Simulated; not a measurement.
**Calculated with an electronic-structure code: CeTe3, relaxation**

Run with:

```bash
dft run input.yaml --threads 1 --pin off --max-ram 2560MiB --backend cpu --events-out ev --progress --plain --runs-dir out
```

input.yaml:

```yaml
crystal:
  lattice:
    - [5.088692, 0.0, 0.0]
    - [0.0, 5.088692, 0.0]
    - [0.0, 0.0, 5.088692]
  atoms:
    - { symbol: Te, position: [0.0, 0.5, 0.5] }
    - { symbol: Te, position: [0.5, 0.0, 0.5] }
    - { symbol: Te, position: [0.5, 0.5, 0.0] }
    - { symbol: Ce, position: [0.0, 0.0, 0.0] }
  symmetry: { tolerance: 0.0003 }
kpoints:
  mp_grid: { grid: [4, 4, 4], shift: [0, 0, 0] }
magnetization:
  spin_polarized: false
scf:
  occupations: { method: fermi_dirac, width: 5.0 }
  max_iter: 80
hamiltonian:
  pseudopotentials: { kind: paw }
  xc: pbe
basis:
  ecutwfc: 420
output:
  forces: true
  stress: true
  eigenvalues: true
relax:
  max_steps: 40
  cell: {}
```

Origin of the cell: a known structure type with other elements, at an estimated volume, so it need not be a known compound.

Output (shortened):

```
The last accepted step is kept in <dir> (removed where the run ends without a failure and the disk answers)
band count auto-derived: 277 (N_el = 60.0; filled up to band 30; 36 by the electrons, moments and atoms)
Pseudopotentials: kind: paw
Pseudopotential: Te, paw, valence charge 16, recommended cutoff 420 eV (normal), Te.paw
Pseudopotential: Ce, paw, valence charge 12, recommended cutoff 420 eV (normal), Ce.paw
Functional definition: PBE
  exchange = pbe_x(kappa = kappa, mu = beta*pi^2/3)
  correlation = pbe_c(beta = beta)
Crystal: 4 atoms, lattice volume = 131.771 Å³
Basis set: ecut = 420 eV, 2553 PW (Γ), exchange–correlation on 72×72×72 points (8 copies of the dense FFT grid, shifted against one another)
Bands: 277, of which v1, the nominal top of the filled ones, is band 30 counted from 1 (29 counted from 0)
Symmetry: 48 space group operations
[… 6 lines left out …]
Initial density: superposition of atomic densities (neutral atoms: chi_scale 0, normalization atom), corrected by the library's trained network
Functional: x = pbe(κ = 0.804, μ = 0.219515), c = pbe(β = 0.066725)
SCF iter   1: F=—  HF=-27652.672811 eV  Δρ=2.17e-1  dr2=1.14e2
SCF iter   2: F=—  HF=-27644.565333 eV  Δρ=1.24e-1  dr2=3.90e1
SCF iter   3: F=—  HF=-27639.690553 eV  Δρ=2.33e-2  dr2=1.41e0
SCF iter   4: F=—  HF=-27639.492358 eV  Δρ=2.69e-3  dr2=2.53e-2
[… 3 lines left out …]
SCF iter   8: F=—  HF=-27639.486802 eV  Δρ=4.65e-5  dr2=4.28e-6
SCF iter   9: F=—  HF=-27639.486802 eV  Δρ=3.48e-5  dr2=1.52e-6
SCF iter  10: F=—  HF=-27639.486802 eV  Δρ=1.01e-5  dr2=1.61e-7
SCF iter  11: F=-27639.486802 eV  HF=-27639.486802 eV  Δρ=1.42e-6  dr2=2.71e-9
relax step   1: F+E_penalty+E_count = -27639.486802 eV  Δ(F+E_penalty+E_count) = +0.000e0 eV  max|allowed force component| = 0.0 eV/Å  Δτ_max = 0.0000 Å  P = +47.479 GPa  Ω = 131.771 Å³  (11 […]
relax step   2: F+E_penalty+E_count = -27644.811604 eV  Δ(F+E_penalty+E_count) = -5.325e0 eV  max|allowed force component| = 0.0 eV/Å  Δτ_max = 0.0000 Å  P = +37.717 GPa  Ω = 151.997 Å³  ener […]
relax step   3: F+E_penalty+E_count = -27649.509907 eV  Δ(F+E_penalty+E_count) = -4.698e0 eV  max|allowed force component| = 0.0 eV/Å  Δτ_max = 0.0000 Å  P = +30.633 GPa  Ω = 174.194 Å³  ener […]
[… 7 lines left out …]
relax step  11: F+E_penalty+E_count = -27665.949647 eV  Δ(F+E_penalty+E_count) = -3.978e0 eV  max|allowed force component| = 0.0 eV/Å  Δτ_max = 0.0000 Å  P = +15.566 GPa  Ω = 296.786 Å³  stress off target by 1.56e1 GPa […]
relax step  12: F+E_penalty+E_count = -27669.151023 eV  Δ(F+E_penalty+E_count) = -3.201e0 eV  max|allowed force component| = 0.0 eV/Å  Δτ_max = 0.0000 Å  P = +13.659 GPa  Ω = 332.059 Å³  ener […]
relax step  13: F+E_penalty+E_count = -27672.105437 eV  Δ(F+E_penalty+E_count) = -2.954e0 eV  max|allowed force component| = 0.0 eV/Å  Δτ_max = 0.0000 Å  P = +12.077 GPa  Ω = 369.040 Å³  ener […]
```

Why did it fail?

It holds a smearing of electronvolts: `scf.occupations` typed as { method: fermi_dirac, width: 5.0 }. The run was cut off at its time limit.

Time: 11 min on 1 thread of AMD EPYC 7R43 64-Core Processor (Zen 3), on a shared host, peak memory 1.1 GiB, from the program's own first density.
